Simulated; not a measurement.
Method: DFT PBE, scalar-relativistic, plane waves, PAW. Settings: cutoff 420 eV, Γ-centred meshes spaced at most about 0.3 Å⁻¹, and about 0.25 Å⁻¹ or finer for metals (2π included), Gaussian smearing. No spin polarisation.

All energies are static (0 K, no zero-point motion).

Two forms of Mg₃CdS₂ were relaxed alike.

A.

```
Mg Cd S
1.0
     3.15977    1.82430    5.00088
    -3.15977    1.82430    5.00088
     0.00000   -3.64859    5.00088
Mg Cd S
3 1 2
Direct
  0.00000 0.50000 0.50000
  0.50000 0.00000 0.50000
  0.50000 0.50000 0.00000
  0.50000 0.50000 0.50000
  0.77582 0.77582 0.77582
  0.22418 0.22418 0.22418
```

B.

```
Mg Cd S
1.0
     6.67611    0.00000    0.00000
    -3.33805    5.78168    0.00000
     0.00000    0.00000    3.46400
Mg Cd S
3 1 2
Direct
  0.00000 0.50000 0.50000
  0.50000 0.50000 0.50000
  0.50000 0.00000 0.50000
  0.00000 0.00000 0.00000
  0.66667 0.33333 0.00000
  0.33333 0.66667 0.00000
```

**Question.** Which would you expect to be lower, and how large is the difference?

**Answer.** B is lower, by 241 meV/atom. A has space group R-3m (No. 166), 28.8 Å³/atom and no gap on its mesh; B has space group P6/mmm (No. 191), 22.3 Å³/atom and no gap. Counting S atoms around Cd and Mg (those within 1.25 times the shortest such distance or 1.15 times the sum of covalent radii; a plus sign parts nearer from farther groups; the shortest distance is added where it is long for a bond), A has Mg 2, Cd 6+2 from 3.7 Å and B has Mg 4, Cd 6 from 3.9 Å. The denser one is the lower, and pressure would at first widen the difference. In A, Mg is surrounded by 2 S at 2.45 Å, 2 Cd at 3.10 Å and 4 Mg at 3.16 Å; Cd is surrounded by 6 Mg at 3.10 Å; S is surrounded by 3 Mg at 2.45 Å. In B, Mg is surrounded by 4 S at 2.59 Å, 6 Mg at 3.34–3.46 Å and 4 Cd at 3.76 Å; around Cd lie 2 Cd at 3.46 Å, 12 Mg at 3.76 Å and 6 S at 3.85 Å; S is surrounded by 6 Mg at 2.59 Å, 2 S at 3.46 Å, 3 S at 3.85 Å and 3 Cd at 3.85 Å. Both come from invented guesses. The lowest form computed isn't among them: it has space group P6/mmm (No. 191), 22.1 Å³/atom and lies 58 meV/atom below the best shown.

Cells relaxed within their symmetry can be saddle points. Some structure types and database cells were kept out of the candidates from the start, so a known form may be missing.
